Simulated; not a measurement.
Input

```yaml
crystal:
  lattice:
    - [5.1157017774, 0.0, 0.0]
    - [-2.5578508887, 4.4303276974, 0.0]
    - [0.0, 0.0, 16.8798798221]
  atoms:
    - { symbol: Rb, position: [1.0, 1.0, 0.0] }
    - { symbol: Rb, position: [1.0, 0.0, 0.5] }
    - { symbol: Rb, position: [0.3333333333, 0.6666666667, 0.25] }
    - { symbol: Rb, position: [0.6666666667, 0.3333333333, 0.75] }
hamiltonian:
  xc: blyp
  pseudopotentials:
    kind: paw
    paw:
      Rb: "pseudopotentials/Rb.paw"
basis:
  ecutwfc: 420
  fft_grid_basis: typed
kpoints:
  mp_grid: { grid: [10, 10, 3], shift: [0, 0, 0] }
magnetization:
  spin_polarized: false
scf:
  occupations: { method: fermi_dirac, width: 0.1 }
output:
  write_density: true
  write_potential: true
  elf: true
  volumetric_format: npy
```

and its output:

```
Engine: dft, aarch64-unknown-linux-gnu
Pseudopotentials: kind: paw
Pseudopotential: Rb, paw, valence charge 9, recommended cutoff 420 eV (normal) 
Functional definition: BLYP
  parameter beta = 0.0042
  parameter a = 0.04918
  parameter b = 0.132
  parameter c = 0.2533
  parameter d = 0.349
  exchange = b88_x(beta = beta)
  correlation = lyp_c(a = a, b = b, c = c, d = d)
Crystal: 4 atoms, lattice volume = 382.570 Å³
Basis set: ecut = 420 eV, 7539 PW (Γ), exchange–correlation on 72×72×240 points (8 copies of the dense FFT grid, shifted against one another)
Bands: 22, of which v1, the nominal top of the filled ones, is band 18 counted from 1 (17 counted from 0)
Symmetry: 24 space group operations
Space group: P63/mmc (ITA 194), of the structure as read, at distance tolerance 7.3e-5 Å
k-points: 28 of 300
Non-local potential: Rb, projectors of the file, l = 0: 3, l = 1: 2, l = 2: 2
PAW form: soft (Blöchl's): semilocal exchange-correlation on the pseudo side does not see the compensation charge
PAW frozen core: Rb, regenerated for the run's functional, and the local potential with it (the file was generated under x = pbe(κ = 0.804, μ = 0.2195149727645171), c = pbe(β = 0.06672455060314922))
PAW one-centre angular grid: Rb, 110 points (default); XC on 64 Gauss nodes
Initial density: superposition of atomic densities (neutral atoms: chi_scale 0, normalization atom), corrected by the library's trained network
Initial wavefunctions: pseudopotential atomic-orbital guess
Functional: x = b88, c = lyp
SCF iter   1: F=—  HF=-13118.635832 eV  |F-HF|=—  |Δ(HF+E_count)|=         —  Δρ=2.04e-3  dr2=8.79e-3  ethr=1.77e-3  ⟨swp⟩=7.7  Hψ=2953  notcnv=0
SCF iter   2: F=—  HF=-13118.639855 eV  |F-HF|=—  |Δ(HF+E_count)|=   4.02e-3  Δρ=1.12e-3  dr2=3.96e-3  ethr=2.44e-5  ⟨swp⟩=1.9  Hψ=1101  notcnv=0
SCF iter   3: F=—  HF=-13118.646111 eV  |F-HF|=—  |Δ(HF+E_count)|=   6.26e-3  Δρ=2.40e-4  dr2=6.80e-4  ethr=1.10e-5  ⟨swp⟩=2.4  Hψ=880  notcnv=0
SCF iter   4: F=—  HF=-13118.647850 eV  |F-HF|=—  |Δ(HF+E_count)|=   1.74e-3  Δρ=1.20e-4  dr2=1.20e-4  ethr=1.89e-6  ⟨swp⟩=3.5  Hψ=1145  notcnv=0
SCF iter   5: F=—  HF=-13118.648157 eV  |F-HF|=—  |Δ(HF+E_count)|=   3.06e-4  Δρ=3.60e-5  dr2=1.24e-5  ethr=3.35e-7  ⟨swp⟩=3.2  Hψ=1130  notcnv=0
SCF iter   6: F=—  HF=-13118.648153 eV  |F-HF|=—  |Δ(HF+E_count)|=   3.64e-6  Δρ=1.71e-5  dr2=3.49e-6  ethr=3.43e-8  ⟨swp⟩=3.4  Hψ=1145  notcnv=0
SCF iter   7: F=—  HF=-13118.648167 eV  |F-HF|=—  |Δ(HF+E_count)|=   1.42e-5  Δρ=5.89e-6  dr2=1.87e-7  ethr=9.70e-9  ⟨swp⟩=2.9  Hψ=1143  notcnv=0
SCF iter   8: F=-13118.648169 eV  HF=-13118.648168 eV  |F-HF|=2.55e-7  |Δ(HF+E_count)|=   1.21e-6  Δρ=2.29e-6  dr2=4.57e-8  ethr=2.78e-10  ⟨swp⟩=6.9  Hψ=2039  notcnv=0
SCF 1 converged in 8 iterations: F = -13118.648169 eV  dr2 = 4.57e-8
SCF converged after 8 iterations
Free energy (F): -13118.648169 eV
Harris-Foulkes:  -13118.648168 eV  (|F-HF|=2.55e-7)
Internal energy: -13118.525939 eV  (E = F + TS)
E sigma→0 (E₀):  -13118.587054 eV
Entropy (-TS):   -0.122230 eV (-30.557 meV/atom)
Fermi energy:    2.147057 eV
--- Per-component energies (eV) ---
  E_band       = -474.118683
  E_kinetic    = 761.850503
  E_local      = -2880.418616  (includes V_loc(G=0)·N_el)
  E_nonlocal   = 698.964347
  E_hartree    = 812.591987
  E_xc         = -509.235284
  E_vxc        = -529.837875  (∫ρ·V_xc dr)
  E_paw        = -10529.341610  (= ΣΔE_a)
  E_vpaw       = -149.861195  (= ΣTr[D̂ρ^β])
  E_aug_tail   = -0.000004  (compensation charges beyond the density's cutoff)
  E_ewald      = -1473.247200
  E_core_change = 0.309939  (= ΣΔE_core)
  E_smearing   = -0.122230  (= −TS)
  E_closure    = -0.000000  (closes the sum)
  Σ components = -13118.648169   (vs F -13118.648169, Δ=0.00e0)
--- Band table (eV; the first three rows and the last of 28) ---
  k-point 0: bands = ["-26.9552", "-26.9541", "-26.9534", "-26.9523", "-11.0590", "-11.0216", "-11.0201", "-10.9913", "-10.9913", "-10.9862", "-10.9862", "-10.9859", "-10.9859", "-10.9820", "-10.9808", "-10.9808", "0.2474", "0.8839", "0.8851", "2.1887", "2.8974", "4.3599"]
  k-point 1: bands = ["-26.9550", "-26.9545", "-26.9529", "-26.9525", "-11.0539", "-11.0400", "-11.0015", "-10.9906", "-10.9906", "-10.9887", "-10.9887", "-10.9872", "-10.9834", "-10.9834", "-10.9815", "-10.9815", "0.3211", "0.5380", "1.3362", "1.8448", "3.2544", "3.8106"]
  k-point 2: bands = ["-26.9549", "-26.9539", "-26.9532", "-26.9522", "-11.0565", "-11.0222", "-11.0208", "-10.9972", "-10.9932", "-10.9908", "-10.9905", "-10.9876", "-10.9874", "-10.9868", "-10.9828", "-10.9818", "0.3438", "0.9754", "0.9765", "2.2953", "2.9261", "4.3635"]
  k-point 27: bands = ["-26.9518", "-26.9518", "-26.9511", "-26.9511", "-11.0446", "-11.0426", "-11.0425", "-11.0370", "-11.0297", "-11.0282", "-11.0227", "-11.0198", "-11.0078", "-11.0035", "-11.0005", "-10.9983", "2.5512", "2.7013", "3.1844", "3.2044", "3.2440", "3.3248"]
```

The run behind this (4 atoms in its input) took 12 s of wall time on 2 threads (processor not recorded). The program was a development build.
